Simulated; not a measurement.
Theory: DFT PBE, scalar-relativistic, plane waves, PAW. Settings: cutoff 420 eV, Γ-centred meshes spaced at most about 0.3 Å⁻¹, and about 0.25 Å⁻¹ or finer for metals (2π included), Gaussian smearing. No spin polarisation in the final relaxations.

Temperature and zero-point effects are left out.

Two relaxed structures of BP:

1.

```
B P
1.0
     8.26817    0.00000    0.00000
    -4.13409    7.16045    0.00000
     0.00000    0.00000    3.11852
B P
4 4
Direct
  0.53354 0.06708 0.00000
  0.93292 0.46646 0.00000
  0.53354 0.46646 0.00000
  0.33333 0.66667 0.50000
  0.46628 0.93257 0.50000
  0.06743 0.53372 0.50000
  0.46628 0.53372 0.50000
  0.66667 0.33333 0.00000
```

2.

```
B P
1.0
     3.27894    0.00000    0.00000
    -1.63947    2.83964    0.00000
     0.00000    0.00000    6.99550
B P
3 3
Direct
  0.00000 0.50000 0.33333
  0.50000 0.00000 0.00000
  0.50000 0.50000 0.66667
  0.50000 0.50000 0.16667
  0.00000 0.50000 0.83333
  0.50000 0.00000 0.50000
```

Question: Which form is favoured at zero pressure, and by what margin per atom?

Answer: Cell 2 is lower, by 125 meV/atom. Cell 1 has space group P-6m2 (No. 187), 23.1 Å³/atom and no gap on its mesh; cell 2 has space group P6_422 (No. 181), 10.9 Å³/atom and no gap. Counting P atoms around B (those within 1.25 times the shortest such distance or 1.15 times the sum of covalent radii), cell 1 has B 3 and cell 2 has B 4. The denser one is the lower, and pressure would at first widen the difference. Even the lower one lies +0.06 eV/atom against the reference forms of the elements (uncorrected), so neither is stable at this level. Both come from invented guesses. A third cell relaxed alike, in P3_121, lies 0.30 eV/atom below the lower of the two. The part of the Crystallography Open Database at hand lists BP in space group No. 216, which no cell shown has.

The preference for cell 2 fits the octet rule: boron and phosphorus together supply just enough electrons for four two-centre bonds per atom, and its four-connected network can use them all in σ bonding. In cell 1 both elements sit in flat, three-connected walls around open channels. There, boron's empty p orbital can only be filled by π donation from phosphorus, which prefers a pyramidal environment and so pays for being held planar.

Fourfold coordination alone is not enough, however. The tetrahedra in cell 2 are strongly twisted, which probably weakens the sp³ overlap and helps explain both its energy above the elements and its missing gap. Zincblende BP, with regular tetrahedra, is a well-known semiconductor and a robust compound, so the positive formation energy and the metallic character belong to these frameworks, not to BP as such. Whether either framework is a true local minimum would have to be settled by its phonons.

Timing: 3 of the runs behind this (PBE cell relaxation; inputs of 6 to 12 atoms) took 45 s to 1.8 min of wall time each, on one thread of Arm Neoverse N1 or Arm Neoverse V1. Launch command: `dft run input.yaml --threads 1 --pin off --max-ram 2560MiB --backend cpu --events-out ev --progress --plain --runs-dir out`. The hosts were shared, so the times are rough. The program was a development build.
